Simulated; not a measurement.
# KGa₃: from a trial structure to a relaxed crystal

Theory: DFT PBE, scalar-relativistic, plane waves, PAW. Cutoff 420 eV, Γ-centred k mesh, Gaussian smearing, no spin polarisation in the final step.

KGa₃ was placed on the TiAl3 (D0_22) structure type (I4/mmm, No. 139), with K in place of Ti, Ga in place of Al, at a guessed volume.

```yaml
crystal:
  lattice:
    - [-2.21817, 2.21817, 4.95487]
    - [2.21817, -2.21817, 4.95487]
    - [2.21817, 2.21817, -4.95487]
  atoms:
    - { symbol: K, position: [0.00000, 0.00000, 0.00000] }
    - { symbol: Ga, position: [0.50000, 0.50000, 0.00000] }
    - { symbol: Ga, position: [0.25000, 0.75000, 0.50000] }
    - { symbol: Ga, position: [0.75000, 0.25000, 0.50000] }
```

Cell and atoms relax at zero pressure; the relaxation can't lower the symmetry of the start.

The zero of energy is the elements' standard structures at the same level; no fitted shifts are applied.

Which crystal results?

It ends in Fm-3m (No. 225). The result has the BiF3 (D0_3) structure. Conventional cell: a = 7.209 Å. K has 8 Ga at 3.12 Å and 6 Ga at 3.60 Å; Ga on Wyckoff site b (1 atom of the primitive cell) has 8 Ga at 3.12 Å and 6 K at 3.60 Å; Ga on Wyckoff site c (2 atoms of the primitive cell) is coordinated by 4 Ga at 3.12 Å, 4 K at 3.12 Å and 6 Ga at 3.60 Å.

```xyz
4
Lattice="0.0000 3.6046 3.6046 3.6046 0.0000 3.6046 3.6046 3.6046 0.0000" Properties=species:S:1:pos:R:3 pbc="T T T"
K     0.0000    0.0000    0.0000
Ga    3.6046    3.6046    3.6046
Ga    1.8023    1.8023    1.8023
Ga    5.4069    5.4069    5.4069
```

What are its volume, energy, density and gap?

The volume per atom is 23.42 Å³ and the density is 4.40 g/cm³. The energy over the elements is 0.13 eV/atom and the gap on the 14×14×14 mesh is 0 eV (a metal).

The final run used a 14×14×14 mesh on its 4-atom cell and 0.10 eV smearing. For metals, differences of a few meV/atom aren't resolved. A structure relaxed within its symmetry needn't be a true minimum.

Cost: 2 runs of about 7.9 core-minutes in all, on Intel Xeon Platinum 8488C (Sapphire Rapids) (shared hosts).